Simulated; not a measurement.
An input:

```yaml
crystal:
  lattice:
    - [-2.3783518416, 2.3783518416, 1.2985801055]
    - [2.3783518416, -2.3783518416, 1.2985801055]
    - [2.3783518416, 2.3783518416, -1.2985801055]
  atoms:
    - { symbol: Os, position: [0.0, 0.0, 0.0] }
    - { symbol: Os, position: [0.75, 0.25, 0.5] }
hamiltonian:
  xc: pbesol
  pseudopotentials:
    kind: paw
    paw:
      Os: "pseudopotentials/Os.paw"
basis:
  ecutwfc: 420
  fft_grid_basis: typed
kpoints:
  mp_grid: { grid: [14, 14, 9], shift: [0, 0, 0] }
magnetization:
  spin_polarized: false
scf:
  occupations: { method: fermi_dirac, width: 0.1 }
relax:
  max_steps: 60
  f_tol: 0.01
  cell: {}
```

and its output:

```
Warning: the record states the generating functional pbe (its physics header spells it `PBE`), which answers neither for hamiltonian.xc's functional nor for the pbesol family's — results may be inconsistent (PPs are generated against a specific XC)
Warning: crystal.symmetry: narrowed to the stabiliser of the k-point mesh — unitary ops 16 → 4; excluded 12 operations that carry a point of the 14×14×9 mesh (shift [0, 0, 0]) off the mesh (the run samples exactly the mesh kpoints.mp_grid names, as under crystal.symmetry.detect: false, and its converged state has the mesh's symmetry, not the crystal's; ε∞, the Born charges and the force constants of a linear response (`dielectric:` by the response, `phonons.method: dfpt`) are averaged over those of the crystal's operations that the state keeps within a tolerance, where `mesh_tensors`, `unaveraged_element` or `gamma_mean_max_change_ev_ang2` stands beside them; a row that `dielectric.field_direction` solves alone is averaged likewise, with nothing beside; a Γ-centred mesh of equal divisions is mapped onto itself by every operation and keeps the whole group, as does a half-shifted one under kpoints.further_shifts: images)
Engine: dft, aarch64-unknown-linux-gnu
Pseudopotentials: kind: paw
Pseudopotential: Os, paw, valence charge 16, recommended cutoff 420 eV (normal) 
Functional definition: PBEsol
  exchange = pbesol_x
  correlation = pbesol_c
Crystal: 2 atoms, lattice volume = 29.382 Å³
Basis set: ecut = 420 eV, 541 PW (Γ), exchange–correlation on 50×50×50 points (8 copies of the dense FFT grid, shifted against one another)
Bands: 20, of which v1, the nominal top of the filled ones, is band 16 counted from 1 (15 counted from 0)
Symmetry: 4 space group operations
k-points: 477 of 1764
Non-local potential: Os, projectors of the file, l = 0: 3, l = 1: 2, l = 2: 2, l = 3: 1
PAW form: soft (Blöchl's): semilocal exchange-correlation on the pseudo side does not see the compensation charge
PAW frozen core: Os, regenerated for the run's functional, and the local potential with it (the file was generated under x = pbe(κ = 0.804, μ = 0.2195149727645171), c = pbe(β = 0.06672455060314922))
PAW one-centre angular grid: Os, 590 points (default); XC on 64 Gauss nodes
Initial density: superposition of atomic densities (neutral atoms: chi_scale 0, normalization atom), corrected by the library's trained network
Initial wavefunctions: pseudopotential atomic-orbital guess
Functional: x = pbesol(κ = 0.804, μ = 0.12345679012345678), c = pbesol(β = 0.046)
SCF iter   1: F=—  HF=-22499.463967 eV  |F-HF|=—  |Δ(HF+E_count)|=         —  Δρ=8.40e-3  dr2=9.76e-3  ethr=1.77e-3  ⟨swp⟩=4.9  Hψ=87333  notcnv=0  defer=112
automatic band count: the SCF goes on with 24 bands, as 20 were too few: the levels above may hold too much charge
SCF iter   2: F=—  HF=-22499.462684 eV  |F-HF|=—  |Δ(HF+E_count)|=   1.28e-3  Δρ=4.80e-3  dr2=3.14e-3  ethr=3.05e-5  ⟨swp⟩=1.2  Hψ=15786  notcnv=0  defer=132
SCF iter   3: F=—  HF=-22499.462070 eV  |F-HF|=—  |Δ(HF+E_count)|=   6.15e-4  Δρ=3.81e-4  dr2=2.20e-5  ethr=9.81e-6  ⟨swp⟩=2.0  Hψ=14177  notcnv=0  defer=132
SCF iter   4: F=—  HF=-22499.462067 eV  |F-HF|=—  |Δ(HF+E_count)|=   2.34e-6  Δρ=6.61e-5  dr2=1.03e-6  ethr=6.86e-8  ⟨swp⟩=2.0  Hψ=14287  notcnv=0  defer=132
iter 5 did not close the SCF: its close was put off for the readings that it lacked (scf_convergence_deferred on its scf_iter line)
SCF iter   5: F=-22499.462067 eV  HF=-22499.462067 eV  |F-HF|=6.18e-9  |Δ(HF+E_count)|=   1.35e-7  Δρ=1.47e-5  dr2=3.59e-8  ethr=3.23e-9  ⟨swp⟩=2.1  Hψ=14127  notcnv=0  defer=132
SCF iter   6: F=-22499.462067 eV  HF=-22499.462067 eV  |F-HF|=9.82e-11  |Δ(HF+E_count)|=   4.02e-9  Δρ=1.93e-6  dr2=6.19e-10  ethr=1.12e-10  ⟨swp⟩=2.1  Hψ=31967  notcnv=0
SCF 1 converged in 6 iterations: F = -22499.462067 eV  dr2 = 6.19e-10
...
iter 1 solved again at ethr=1.22e-8 eV; its pass at ethr=3.10e-3 eV (dr2=3.91e-6 eV) is discarded
SCF iter   1: F=—  HF=-22501.322019 eV  |F-HF|=—  |Δ(HF+E_count)|=         —  Δρ=1.90e-4  dr2=2.86e-7  ethr=1.22e-8  ⟨swp⟩=3.2  Hψ=79122  notcnv=0
SCF iter   2: F=—  HF=-22501.322020 eV  |F-HF|=—  |Δ(HF+E_count)|=   1.16e-6  Δρ=9.46e-5  dr2=6.73e-8  ethr=8.95e-10  ⟨swp⟩=1.0  Hψ=11453  notcnv=0
SCF iter   3: F=—  HF=-22501.322021 eV  |F-HF|=—  |Δ(HF+E_count)|=   9.76e-7  Δρ=2.70e-6  dr2=3.29e-10  ethr=2.10e-10  ⟨swp⟩=1.0  Hψ=11448  notcnv=0
SCF iter   4: F=—  HF=-22501.322021 eV  |F-HF|=—  |Δ(HF+E_count)|=  5.82e-10  Δρ=4.26e-7  dr2=3.29e-11  ethr=1.03e-12  ⟨swp⟩=2.3  Hψ=19177  notcnv=0
iter 5 did not close the SCF: its close was put off for the readings that it lacked (scf_convergence_deferred on its scf_iter line)
SCF iter   5: F=-22501.322021 eV  HF=-22501.322021 eV  |F-HF|=0.00e0  |Δ(HF+E_count)|=  3.64e-12  Δρ=1.70e-7  dr2=1.16e-11  ethr=1.00e-12  ⟨swp⟩=1.0  Hψ=11448  notcnv=0
SCF iter   6: F=-22501.322021 eV  HF=-22501.322021 eV  |F-HF|=3.64e-12  |Δ(HF+E_count)|=  7.28e-12  Δρ=6.99e-8  dr2=1.67e-12  ethr=1.00e-12  ⟨swp⟩=4.0  Hψ=42487  notcnv=0
SCF 21 converged in 6 iterations: F = -22501.322021 eV  dr2 = 1.67e-12
relax step  21: F+E_penalty+E_count = -22501.32202068 eV  Δ(F+E_penalty+E_count) = -1.314e-4 eV  max|allowed force component| = 6.396e-5 eV/Å  Δτ_max = 0.0000 Å  P = -0.024 GPa  Ω = 29.944 Å³  stress off target by 4.85e-2 GPa  SCF on the basis re-selected at this cell (its energy is not comparable with the rows above)  (6 SCF iters)
basis re-selected at this cell: Δ(F+E_penalty+E_count) = -1.314e-4 eV, ΔP = -0.017 GPa vs the last step (what re-selecting the basis moved, of the pressure what is left beyond the Pulay correction that the steps carried, after the strain that the cell walked since its last selection, with what the two solves' SCF thresholds leave and, on support functions, any second-order correction that the steps lacked; it is no measure of the basis error at this ecutwfc). This SCF's stress stands 4.85e-2 GPa from its target on what of the cell is left free (relax.cell.stress_tol is 5.00e-2 GPa) and its largest allowed force component is 6.40e-5 eV/Å (relax.f_tol is 1.00e-2 eV/Å): within both
SCF converged after 6 iterations
Free energy (F): -22501.322021 eV
Harris-Foulkes:  -22501.322021 eV  (|F-HF|=3.64e-12)
Internal energy: -22501.281700 eV  (E = F + TS)
E sigma→0 (E₀):  -22501.301861 eV
Entropy (-TS):   -0.040320 eV (-20.160 meV/atom)
Fermi energy:    23.750834 eV
--- Per-component energies (eV) ---
  E_band       = -197.193804
  E_kinetic    = 1124.136149
  E_local      = -1858.827220  (includes V_loc(G=0)·N_el)
  E_nonlocal   = 3.448598
  E_hartree    = 762.663585
  E_xc         = -529.922074
  E_vxc        = -566.814126  (∫ρ·V_xc dr)
  E_paw        = -17760.117452  (= ΣΔE_a)
  E_vpaw       = -424.464226  (= ΣTr[D̂ρ^β])
  E_aug_tail   = -0.000146  (compensation charges beyond the density's cutoff)
  E_ewald      = -4243.159007
  E_core_change = 0.495866  (= ΣΔE_core)
  E_smearing   = -0.040320  (= −TS)
  E_closure    = 0.000000  (closes the sum)
  Σ components = -22501.322021   (vs F -22501.322021, Δ=0.00e0)
--- Forces (eV/Å), atoms counted from 1 ---
  atom   1  Os    -0.00006396     0.00006396     0.00000000
  atom   2  Os     0.00006396    -0.00006396     0.00000000
  max |Σ_I F_I| component: 0.00e0 eV/Å
--- Stress (GPa, compression-positive) ---
       -0.035435       0.013087      -0.008116
        0.013087      -0.035435      -0.008116
       -0.008116      -0.008116      -0.000948
  P = ⅓ Tr σ = -0.0239 GPa (-0.239 kbar)
--- Relaxed structure (19 steps of the walk, 17 accepted, 2 SCFs on fresh bases) ---
  F+E_penalty+E_count = -22501.32202068 eV   max|allowed force component| = 6.396e-5 eV/Å   (the final SCF, on the basis selected at the relaxed cell)
  cell:  # Å, volume = 29.9441 Å³
    - [-3.033610267290145, 2.617111188960304, 1.3451231292791135]
    - [2.617111188960304, -3.033610267290145, 1.3451231292791135]
    - [2.2961199595608477, 2.2961199595608477, -2.107941954067032]
  atoms:
    - { symbol: Os, position: [-0.0198595739022517, 0.0198595739022517, 0.0] }
    - { symbol: Os, position: [0.7698595739022515, 0.23014042609774824, 0.49999999999999994] }
```

Cost: the PBEsol relaxation behind this (2 atoms in its input) took 3 min (wall time) on 2 threads (processor not recorded). The program was a development build.
